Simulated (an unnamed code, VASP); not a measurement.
## Two plane-wave programs on Ni

```
CELL_PARAMETERS angstrom
0.00000 1.79744 1.79744
1.79744 0.00000 1.79744
1.79744 1.79744 0.00000
ATOMIC_POSITIONS crystal
Ni 0.00000 0.00000 0.00000
```

Alike in both runs: task single point; functional RPBE; k mesh 25 × 25 × 25; occupations fermi-dirac, width 0.1 eV; no spin polarisation.

|  | VASP | unnamed code |
| --- | --- | --- |
| version | VASP 6.6.1 | unnamed code |
| potentials or method | VASP PAW PBE potentials, release 64 (Ni) | plane waves (420 eV) with PAW, scalar-relativistic |
| plane-wave cutoff (eV) | 520 | 420 |
| valence electrons in the cell | 10 | 18 |

```tsv
	VASP	unnamed code	unnamed code less VASP
pressure (GPa)	-6.1	-6.5	-0.35
```

The two sets of potentials don't hold the same shells in valence.

Caveats: the PAW data sets were made with another functional, which shifts forces and pressure a little (VASP); the run has no spin polarisation. Spin polarisation is off, so any magnetic state and its effect on volume and gap are missing.
